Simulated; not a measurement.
## Band structure of CaSe

```
Ca Se
1.0
     0.00000    2.97897    2.97897
     2.97897    0.00000    2.97897
     2.97897    2.97897    0.00000
Ca Se
1 1
Direct
  0.00000 0.00000 0.00000
  0.50000 0.50000 0.50000
```

Atom numbers follow the list: Ca1, Se2.

The structure comes from a relaxation in the same program, started in the rocksalt type, and has space group Fm-3m. Whether it is a known phase or the ground state wasn't checked.

Computed with DFT, r2SCAN, all-electron LAPW, scalar-relativistic.

Numerical set-up: a Γ-centred 12×12×12 k mesh, Fermi–Dirac smearing of 0.03 eV, basis error target 1 meV/atom, no spin polarisation.

Points in fractions of the reciprocal vectors of this cell: Γ (0, 0, 0), X (0.5, 0, 0.5), U (0.625, 0.25, 0.625), K (0.375, 0.375, 0.75), L (0.5, 0.5, 0.5), W (0.5, 0.25, 0.75). The path joins them by straight lines in the order Γ–X–U–K–Γ–L–W–X; legs that retrace an earlier one aren't tabulated. Energies are in eV from the top of the valence band.

Task: Is there a gap, and where are the band edges?

Result: 2.55 eV, indirect from Γ to X (0.5, 0, 0.5).

Task: List the levels between -14 and 4 eV at the symmetry points.

Result: 
Γ: -12.11, 0.00 (×3)
X: -11.53, -2.49, -0.93 (×2), 2.55
U: -11.46, -2.22, -1.99, -1.09, 3.79
K: -11.46, -2.22, -1.99, -1.09, 3.79
L: -11.43, -3.20, -1.14 (×2)
W: -11.45, -1.94 (×2), -1.62

The run behind this (2 atoms in its input) took 14 s on one thread (processor not recorded). The program was a development build.
